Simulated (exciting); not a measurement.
# HgO (Pm-3m) in exciting: reference runs

Reference runs on HgO: the cell as given.

Program: exciting sodium. These are calculated values, not measurements. Logs are shortened: lines on timing, memory, paths and dates and some standing lists are left out, and cuts for length are marked.

## 1. Starting point

The structure is cubic, space group Pm-3m (No. 221). Conventional cell: a = 3.381 Å, b = 3.381 Å, c = 3.381 Å, α = 90.00°, β = 90.00°, γ = 90.00°. Hg (site symmetry m-3m) has 8 O at 2.93 Å as nearest neighbours. O (site symmetry m-3m) is surrounded by 8 Hg at 2.93 Å.

The cell was built by a generator and needn't be a form met in nature.

## 2. Single point, PBE

Input file input.xml:

```xml
<input>
  <title>HgO</title>
  <structure speciespath="./" tshift="false">
    <crystal scale="1">
      <basevect>6.389901795336 0.000000000000 0.000000000000</basevect>
      <basevect>0.000000000000 6.389901795336 0.000000000000</basevect>
      <basevect>0.000000000000 0.000000000000 6.389901795336</basevect>
    </crystal>
    <species speciesfile="Hg.xml" rmt="2.3">
      <atom coord="0.500000000000 0.500000000000 0.500000000000"/>
    </species>
    <species speciesfile="O.xml" rmt="1.45">
      <atom coord="0.000000000000 0.000000000000 0.000000000000"/>
    </species>
  </structure>
  <groundstate do="fromscratch" ngridk="8 8 8" rgkmax="7.5" gmaxvr="14" lmaxapw="10" lmaxmat="10" lmaxvr="8" xctype="GGA_PBE" stype="Fermi Dirac" swidth="0.00183747" nempty="10" ValenceRelativity="iora*" epsengy="1e-05" epspot="1e-05" maxscl="60" tforce="true" outputlevel="normal"/>
  <properties>
    <chargedensityplot>
      <plot3d>
        <box grid="17 17 17">
          <origin coord="0 0 0"/>
          <point coord="1 0 0"/>
          <point coord="0 1 0"/>
          <point coord="0 0 1"/>
        </box>
      </plot3d>
    </chargedensityplot>
    <elfplot>
      <plot3d>
        <box grid="17 17 17">
          <origin coord="0 0 0"/>
          <point coord="1 0 0"/>
          <point coord="0 1 0"/>
          <point coord="0 0 1"/>
        </box>
      </plot3d>
    </elfplot>
    <exccplot>
      <plot3d>
        <box grid="17 17 17">
          <origin coord="0 0 0"/>
          <point coord="1 0 0"/>
          <point coord="0 1 0"/>
          <point coord="0 0 1"/>
        </box>
      </plot3d>
    </exccplot>
  </properties>
</input>
```

Potentials or basis: all-electron LAPW+lo, shipped species files, valence relativity iora*.

Command:

```
$ OMP_NUM_THREADS=1 exciting_smp
```

INFO.OUT:

```text
================================================================================
EXCITING SODIUM started
[... 10 lines left out ...]

 Lattice vectors (cartesian) :
      6.3899017953      0.0000000000      0.0000000000
      0.0000000000      6.3899017953      0.0000000000
      0.0000000000      0.0000000000      6.3899017953

 Reciprocal lattice vectors (cartesian) :
      0.9832991975      0.0000000000      0.0000000000
      0.0000000000      0.9832991975      0.0000000000
      0.0000000000      0.0000000000      0.9832991975

 Unit cell volume                           :     260.9050894769
 Brillouin zone volume                      :       0.9507296847

 Species :    1 (Hg)
     parameters loaded from                 :    Hg.xml
     name                                   :    mercury
     nuclear charge                         :     -80.00000000
     electronic charge                      :      80.00000000
     atomic mass                            :  365653.20120000
     muffin-tin radius                      :       2.30000000
     # of radial points in muffin-tin       :     450

     atomic positions (lattice) :
       1 :   0.50000000  0.50000000  0.50000000

 Species :    2 (O)
     parameters loaded from                 :    O.xml
     name                                   :    oxygen
     nuclear charge                         :      -8.00000000
     electronic charge                      :       8.00000000
     atomic mass                            :   29165.12203000
     muffin-tin radius                      :       1.45000000
     # of radial points in muffin-tin       :     250

     atomic positions (lattice) :
       1 :   0.00000000  0.00000000  0.00000000

 Total number of atoms per unit cell        :       2

 Spin treatment                             :    spin-unpolarised

 Number of Bravais lattice symmetries       :      48
 Number of crystal symmetries               :      48

 k-point grid                               :       8    8    8
 Total number of k-points                   :      35
 k-point set is reduced with crystal symmetries

 R^MT_min * |G+k|_max (rgkmax)              :       7.50000000
 Species with R^MT_min                      :       2 (O)
 Maximum |G+k| for APW functions            :       5.17241379
 Maximum |G| for potential and density      :      14.00000000

 G-vector grid sizes                        :      30    30    30
 Total number of G-vectors                  :   12053

 Maximum angular momentum used for
     APW functions                          :      10
     computing H and O matrix elements      :      10
     potential and density                  :       8
     inner part of muffin-tin               :       2

 Total nuclear charge                       :     -88.00000000
 Total electronic charge                    :      88.00000000
 Total core charge                          :      64.00000000
 Total valence charge                       :      24.00000000

 Number of empty states                     :      10
 Total number of valence states             :      23

 Maximum Hamiltonian size                   :     643
 Maximum number of plane-waves              :     627
 Total number of local-orbitals             :      16

 Exchange-correlation type                  :      20
     Perdew-Burke-Ernzerhof, Phys. Rev. Lett. 77, 3865 (1996)
     Generalised gradient approximation (GGA)

 Smearing scheme                            :    Fermi-Dirac
 Smearing width                             :       0.00183747

 Using multisecant Broyden potential mixing
[... 16 lines left out ...]
+ SCF iteration number :    1                                                  +
++++++++++++++++++++++++++++++++++++++++++++++++++++++++++++++++++++++++++++++++
 Total energy                               :    -19718.36834241
 _______________________________________________________________
 Fermi energy                               :         0.04075633
 Kinetic energy                             :     22780.49819546
 Coulomb energy                             :    -42116.56281450
 Exchange energy                            :      -377.14557350
 Correlation energy                         :        -5.15814987

 DOS at Fermi energy (states/Ha/cell)       :        12.06292911

 Electron charges :
     core                                   :        64.00000000
     core leakage                           :         0.00121204
     valence                                :        24.00000000
     interstitial                           :         3.77403008
     charge in muffin-tin spheres :
                  atom     1    Hg          :        77.02275189
                  atom     2     O          :         7.20321803
     total charge in muffin-tins            :        84.22596992
     total charge                           :        88.00000000

++++++++++++++++++++++++++++++++++++++++++++++++++++++++++++++++++++++++++++++++
+ SCF iteration number :    2                                                  +
++++++++++++++++++++++++++++++++++++++++++++++++++++++++++++++++++++++++++++++++
 Total energy                               :    -19740.95633109
 _______________________________________________________________
 Fermi energy                               :         0.13943046
 Kinetic energy                             :     22761.12876960
 Coulomb energy                             :    -42120.03398390
 Exchange energy                            :      -376.88203516
 Correlation energy                         :        -5.16908162

 DOS at Fermi energy (states/Ha/cell)       :        35.82091802

 Electron charges :
     core                                   :        64.00000000
     core leakage                           :         0.00117104
     valence                                :        24.00000000
     interstitial                           :         4.22800663
     charge in muffin-tin spheres :
                  atom     1    Hg          :        77.50199777
                  atom     2     O          :         6.26999561
     total charge in muffin-tins            :        83.77199337
     total charge                           :        88.00000000
[... 412 lines left out ...]
++++++++++++++++++++++++++++++++++++++++++++++++++++++++++++++++++++++++++++++++
+ SCF iteration number :   17                                                  +
++++++++++++++++++++++++++++++++++++++++++++++++++++++++++++++++++++++++++++++++
 Total energy                               :    -19736.97892868
 _______________________________________________________________
 Fermi energy                               :         0.13451586
 Kinetic energy                             :     22763.83531210
 Coulomb energy                             :    -42118.72671728
 Exchange energy                            :      -376.92047625
 Correlation energy                         :        -5.16704725

 DOS at Fermi energy (states/Ha/cell)       :        22.48504330

 Electron charges :
     core                                   :        64.00000000
     core leakage                           :         0.00118090
     valence                                :        24.00000000
     interstitial                           :         4.12497686
     charge in muffin-tin spheres :
                  atom     1    Hg          :        77.45335978
                  atom     2     O          :         6.42166336
     total charge in muffin-tins            :        83.87502314
     total charge                           :        88.00000000

 RMS change in effective potential (target) :  0.203063E-06  ( 0.100000E-04)
 Absolute change in total energy   (target) :  0.451745E-05  ( 0.100000E-04)
 Charge distance                   (target) :  0.167457E-07  ( 0.100000E-04)
 Abs. change in max-nonIBS-force   (target) :   0.00000      ( 0.500000E-04)

++++++++++++++++++++++++++++++++++++++++++++++++++++++++++++++++++++++++++++++++
| Convergency criteria checked for the last 2 iterations                       +
| Convergence targets achieved. Performing final SCF iteration                 +
++++++++++++++++++++++++++++++++++++++++++++++++++++++++++++++++++++++++++++++++
 Total energy                               :    -19736.97891591
 _______________________________________________________________
 Fermi energy                               :         0.13451583
 Kinetic energy                             :     22763.83531939
 Coulomb energy                             :    -42118.72671183
 Exchange energy                            :      -376.92047623
 Correlation energy                         :        -5.16704724

 DOS at Fermi energy (states/Ha/cell)       :        22.48497890

 Electron charges :
     core                                   :        64.00000000
     core leakage                           :         0.00118090
     valence                                :        24.00000000
     interstitial                           :         4.12497675
     charge in muffin-tin spheres :
                  atom     1    Hg          :        77.45335958
                  atom     2     O          :         6.42166367
     total charge in muffin-tins            :        83.87502325
     total charge                           :        88.00000000

++++++++++++++++++++++++++++++++++++++++++++++++++++++++++++++++++++++++++++++++
+ Self-consistent loop stopped                                                 +
++++++++++++++++++++++++++++++++++++++++++++++++++++++++++++++++++++++++++++++++
 STATE.OUT is written

--------------------------------------------------------------------------------
- Writing atomic positions and forces                                          -
--------------------------------------------------------------------------------

 Atomic positions (lattice) :
 atom     1  Hg  :     0.50000000    0.50000000    0.50000000
 atom     2   O  :     0.00000000    0.00000000    0.00000000

 Total atomic forces including IBS (cartesian) :
 atom     1  Hg  :     0.00000000    0.00000000    0.00000000
 atom     2   O  :    -0.00000000    0.00000000    0.00000000

 Atomic force components including IBS (cartesian) :
 atom     1  Hg  :     0.00000000    0.00000000    0.00000000   HF force
                 :     0.00000000    0.00000000    0.00000000   core correction
                 :    -0.00000000    0.00000000    0.00000000   IBS correction
 atom     2   O  :    -0.00000000    0.00000000    0.00000000   HF force
                 :    -0.00000000    0.00000000    0.00000000   core correction
                 :     0.00000000    0.00000000    0.00000000   IBS correction

********************************************************************************
* Groundstate module stopped                                                   *
********************************************************************************

--------------------------------------------------------------------------------
- CAUTION! Warnings have been written in file WARNING.OUT !                    -
--------------------------------------------------------------------------------
================================================================================
| EXCITING SODIUM stopped                                                      =
================================================================================
```

It took 5.3 min on 1 thread of Arm Neoverse V2, shared host; peak memory 0.14 GiB.

Results:

```yaml
Free_energy: -537070.5649 eV
Band_gap_on_the_k_mesh: none (metal or under the smearing width)
All_electrons_inside_the_program's_atomic_spheres: Hg 77.45; O 6.42 (radii Hg 2.3, O 1.45 bohr)
```

Caveat: the log's total energy holds no entropy term; the free energy is that total less TS from the occupations.
